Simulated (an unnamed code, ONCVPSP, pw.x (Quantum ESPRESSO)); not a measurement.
## What a changed setting does to a pw.x run (diamond Hf)

Potential: optimised norm-conserving Vanderbilt (ONCV), ONCVPSP 4.0.1.1 (patched build), PBE; core [Kr] 4d10 4f14, reference 5s2 5p6 5d2 6s1.5 6p0.5; waves: 5s+6s: rc 2.20 bohr, ncon 4, nbas 7, qcut 7.2 1/bohr, 3 projectors, debl 0.7 Ha; 5p+6p: rc 2.00 bohr, ncon 5, nbas 9, qcut 8.2 1/bohr, 2 projectors; 5d: rc 3.15 bohr, ncon 4, nbas 9, qcut 5.9 1/bohr, 1 projector; f scattering state at 0.45 Ha: rc 2.80 bohr, ncon 3, nbas 6, qcut 4.3 1/bohr, 2 projectors, debl 3.8 Ha; local part: polynomial inside 1.75 bohr (lpopt 5, dvloc0 6 Ha); core correction: Teter function, fcfact 2.25, rcfact 1.05.

The reference run (k-mesh 8³, cutoffs 60/240 Ry, Fermi–Dirac 0.01 Ry, mixing_beta 0.4, conv_thr 1e-9, no spin) gives 0.26 GPa at 35.245 Å³/atom, where all-electron LAPW gives 0.00 GPa. This run, with its own iteration cap, changes ecutwfc (ecutrho with it) to 5, a wrong or extreme entry chosen on purpose.

```
&control
  calculation='scf', prefix='x', pseudo_dir='./', outdir='./tmp', tstress=.true., disk_io='none'
/
&system
  ibrav=0, nat=2, ntyp=1, ecutwfc=5, ecutrho=20, nbnd=21,
  occupations='smearing', smearing='fd', degauss=0.01
/
&electrons
  conv_thr=1e-09, mixing_beta=0.4, electron_maxstep=70
/
ATOMIC_SPECIES
Hf 1.0 Hf.UPF
CELL_PARAMETERS angstrom
  0.00000000 3.27868106 3.27868106
  3.27868106 0.00000000 3.27868106
  3.27868106 3.27868106 0.00000000
ATOMIC_POSITIONS crystal
Hf 0.0000 0.0000 0.0000
Hf 0.2500 0.2500 0.2500
K_POINTS automatic
8 8 8 0 0 0
```

```bash
pw.x < Hf.scf.in > Hf.scf.out
```

Question: How does the run end?

Answer: It converges in 10 iterations; the free energy moves by +129.65 eV/atom and the pressure by -702.75 GPa. The result is not a property of the crystal.

```
Message from routine setup:
     using ibrav=0 with symmetry is DISCOURAGED, use correct ibrav instead
     lattice parameter (alat)  =       8.7622  a.u.
     unit-cell volume          =     475.6901 (a.u.)^3
     number of electrons       =        24.00
     number of Kohn-Sham states=           21
     kinetic-energy cutoff     =       5.0000  Ry
     charge density cutoff     =      20.0000  Ry
     scf convergence threshold =      1.0E-09
     Exchange-correlation= PBE
     number of k points=    29  Fermi-Dirac smearing, width (Ry)=  0.0100
     negative rho (up, down):  5.452E-02 0.000E+00
     iteration #  1     ecut=     5.00 Ry     beta= 0.40
     negative rho (up, down):  4.669E-03 0.000E+00
     total energy              =    -184.36311548 Ry
     estimated scf accuracy    <       7.66076119 Ry
     iteration #  2     ecut=     5.00 Ry     beta= 0.40
     total energy              =    -183.19014501 Ry
     estimated scf accuracy    <       2.12717722 Ry
     iteration #  3     ecut=     5.00 Ry     beta= 0.40
     total energy              =    -183.24523473 Ry
     estimated scf accuracy    <       0.11373578 Ry
     iteration #  4     ecut=     5.00 Ry     beta= 0.40
     total energy              =    -183.25585769 Ry
     estimated scf accuracy    <       0.00092819 Ry
     iteration #  5     ecut=     5.00 Ry     beta= 0.40
     total energy              =    -183.25595731 Ry
     estimated scf accuracy    <       0.00015562 Ry
     iteration #  6     ecut=     5.00 Ry     beta= 0.40
     total energy              =    -183.25596052 Ry
     estimated scf accuracy    <       0.00001085 Ry
     iteration #  7     ecut=     5.00 Ry     beta= 0.40
     total energy              =    -183.25596065 Ry
     estimated scf accuracy    <       0.00000258 Ry
     iteration #  8     ecut=     5.00 Ry     beta= 0.40
     total energy              =    -183.25596102 Ry
     estimated scf accuracy    <       0.00000007 Ry
     iteration #  9     ecut=     5.00 Ry     beta= 0.40
     total energy              =    -183.25596069 Ry
     estimated scf accuracy    <          3.6E-09 Ry
     iteration # 10     ecut=     5.00 Ry     beta= 0.40
     the Fermi energy is    10.4015 ev
!    total energy              =    -183.25596071 Ry
     estimated scf accuracy    <          3.4E-10 Ry
     smearing contrib. (-TS)   =      -0.01489329 Ry
     The total energy is F=E-TS. E is the sum of the following terms:
     one-electron contribution =     -59.18262502 Ry
     hartree contribution      =      26.23156193 Ry
     xc contribution           =     -25.09265128 Ry
     ewald contribution        =    -125.19735305 Ry
     convergence has been achieved in  10 iterations
          total   stress  (Ry/bohr**3)                   (kbar)     P=    -7024.86
     Message from routine punch:
     Nothing written, as per user request (disk_io='none')
```

The run took about 1.2 s on one core of a shared host (Neoverse-V2, 192 threads, 742 GiB, load 161).

Quantum ESPRESSO was version 7.5.
